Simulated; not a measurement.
## Elastic constants of CaCdTeO: input and output

Theory: DFT LDA, scalar-relativistic, plane waves, PAW.

It can be run as:
```bash
dft run input.yaml --threads 1 --pin off --backend cpu --events-out ev --progress --plain --runs-dir out  # memory cap (--max-ram) not shown
```

Input (bare energies are in eV):
```yaml
crystal:
  lattice:
    - [4.1544843094, 0.0, 0.0]
    - [0.0, 4.1544843094, 0.0]
    - [0.0, 0.0, 5.1295117473]
  atoms:
    - { symbol: Ca, position: [0.5, 0.5, 0.5] }
    - { symbol: Cd, position: [0.0, 0.0, 0.0] }
    - { symbol: Te, position: [0.0, 0.0, 0.5] }
    - { symbol: O, position: [0.5, 0.5, 0.0] }
basis:
  ecutwfc: 420
kpoints:
  mp_grid: { grid: [10, 10, 8] }
hamiltonian:
  xc: lda
scf:
  occupations: { method: fermi_dirac, width: 0.15 }
output:
  forces: true
  stress: true
  eigenvalues: true
elastic:
  mode: clamped_ion
  amplitude: 0.005
  stencil: two_point
```

From the output:
```
--- Elastic constants: 4 strain directions × 2 members + reference (group order 16) ---
  dense FFT box of the reference and of every strained cell: 30×30×36
  strains applied: 11, 33, 23, 12; error gains: componentwise 1.00 (the most a stress slope's error grows in a printed constant), spectral 1.41 (1 for all six strains in a standard setting)
  C = ∂σ_k/∂η_j (tension-positive GPa; Voigt order 11 22 33 23 13 12):
        78.853     38.198     30.030      0.000      0.000      0.000
        38.198     78.853     30.030      0.000      0.000      0.000
        30.030     30.030    209.525     -0.000      0.000     -0.000
        -0.000      0.000     -0.000     19.685      0.000      0.000
         0.000      0.000      0.000      0.000     19.685      0.000
        -0.000      0.000      0.000      0.000      0.000     45.658
  reference stress σ⁰ (GPa):     -0.001     -0.001     -0.003     -0.000      0.000     -0.000
  C* (energy form; C + prestress term) asymmetry max|C*_kj − C*_jk| = 1.556e-3 GPa — a small one proves nothing (zero by symmetry where the batch's group is 432, −43m or m−3m); a large one is finite-difference/SCF noise where every solve ...
  moduli (Voigt/Reuss/Hill, GPa): K = 62.64/54.62/58.63   G = 34.94/26.42/30.68   E = 78.37   ν = 0.277
  mechanically stable: yes (min eigenvalue of sym C = 19.69 GPa)
  strain η (Voigt 11):  stress-route row diagonal C_11 = 78.85 GPa, energy-path curvature d²(F+E_count+ΔE)/dδ²/Ω₀ = 78.83 GPa
         δ    σ_11 (GPa) F (eV) n_scf n_hpsi n_pw
    -5.000e-3      -0.4019      -17273.9482096      12  135875   1742
     5.000e-3       0.3866      -17273.9482271       9  104140   1758
  strain η (Voigt 33):  stress-route row diagonal C_33 = 209.52 GPa, energy-path curvature d²(F+E_count+ΔE)/dδ²/Ω₀ = 209.46 GPa
         δ    σ_33 (GPa) F (eV) n_scf n_hpsi n_pw
    -5.000e-3      -1.0825      -17273.9472777      11   74587   1738
     5.000e-3       1.0128      -17273.9473360       8   58124   1762
  strain η (Voigt 23):  stress-route row diagonal C_44 = 19.69 GPa, energy-path curvature d²(F+E_count+ΔE)/dδ²/Ω₀ = 19.70 GPa
         δ    σ_23 (GPa) F (eV) n_scf n_hpsi n_pw
    -5.000e-3      -0.0984      -17273.9486261       9  156768   1748
     5.000e-3       0.0984      -17273.9486261       8  134799   1748
  strain η (Voigt 12):  stress-route row diagonal C_66 = 45.66 GPa, energy-path curvature d²(F+E_count+ΔE)/dδ²/Ω₀ = 45.66 GPa
         δ    σ_12 (GPa) F (eV) n_scf n_hpsi n_pw
    -5.000e-3      -0.2283      -17273.9484468      10  103833   1748
     5.000e-3       0.2283      -17273.9484468       8   85246   1748
```

The cell was built by swapping an element in a database structure (itself possibly hypothetical) and relaxing; it need not be the stable form of this composition. In a metal, frequencies and elastic constants depend on the k mesh and the smearing, soft modes and shear constants most. Spin–orbit coupling is left out, which matters for heavy elements. A semilocal functional can close a gap that the real compound has.

The least eigenvalue is 19.7 GPa; in a metal on this mesh the verdict on stability isn't firm within about 20 GPa or a tenth of the bulk modulus.

Every atom sits on an inversion centre, so no strain shifts the atoms against each other, and clamped-ion and relaxed constants are the same.

Time and hardware: the LDA elastic-constant run behind this (4 atoms in its input) took 3.6 min on one thread (processor not recorded). The program was a development build.
